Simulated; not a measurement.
**CaS in the rocksalt structure**

Computed with an electronic-structure code (plane waves, PAW, 420 eV cutoff): PBE, scalar-relativistic, no spin polarisation, Γ-centred 4×4×4 mesh, 0.05 eV Gaussian smearing; PAW files: the program's generated set soft_2.

```cif
data_structure
_symmetry_space_group_name_H-M 'P 1'
_symmetry_Int_Tables_number 1
_cell_length_a 8.0787
_cell_length_b 8.0787
_cell_length_c 8.0787
_cell_angle_alpha 60.000
_cell_angle_beta 60.000
_cell_angle_gamma 60.000
_cell_volume 372.83
loop_
_atom_site_label
_atom_site_type_symbol
_atom_site_fract_x
_atom_site_fract_y
_atom_site_fract_z
_atom_site_occupancy
Ca1 Ca 0.25000 0.25000 0.25000 1
S1 S 0.00000 0.00000 0.00000 1
Ca2 Ca 0.25000 0.25000 0.75000 1
S2 S 0.00000 0.00000 0.50000 1
Ca3 Ca 0.25000 0.75000 0.25000 1
S3 S 0.00000 0.50000 0.00000 1
Ca4 Ca 0.25000 0.75000 0.75000 1
S4 S 0.00000 0.50000 0.50000 1
Ca5 Ca 0.75000 0.25000 0.25000 1
S5 S 0.50000 0.00000 0.00000 1
Ca6 Ca 0.75000 0.25000 0.75000 1
S6 S 0.50000 0.00000 0.50000 1
Ca7 Ca 0.75000 0.75000 0.25000 1
S7 S 0.50000 0.50000 0.00000 1
Ca8 Ca 0.75000 0.75000 0.75000 1
S8 S 0.50000 0.50000 0.50000 1
```

The start was a prototype's sites filled with these elements; the Crystallography Open Database holds the compound in this structure.

The cell above (space group Fm-3m at a tolerance of 0.05 Å) comes from a relaxation within its symmetry on a finer mesh. All atoms were then moved at random (spread 0.10 Å) and the cell was relaxed without symmetry.

Problem. Is the structure a local minimum under this test?

Solution. It returns: the energy ends within 0.1 meV/atom of the undisturbed cell and space group Fm-3m is found again (tolerance 0.05 Å). The test covers only distortions that fit this cell.

```json
{"step (a selection, trial steps included)": "1", "E − E(end) (meV/atom)": "103.8"}
{"step (a selection, trial steps included)": "2", "E − E(end) (meV/atom)": "24.3"}
{"step (a selection, trial steps included)": "3", "E − E(end) (meV/atom)": "0.0"}
{"step (a selection, trial steps included)": "4", "E − E(end) (meV/atom)": "0.0"}
{"step (a selection, trial steps included)": "5", "E − E(end) (meV/atom)": "0.0"}
```

Wall-clock times with 16 atoms in the input, where recorded: PBE single point, 7.7 s; PBE cell relaxation, 4.7 min. They ran on 2 threads of Arm Neoverse V2. Launch command: `dft run input.yaml --threads 2 --pin off --max-ram 2662MiB --backend cpu --events-out ev --progress --plain --runs-dir out`. This isn't a like-for-like benchmark. The hosts were shared, and the program was a development build.
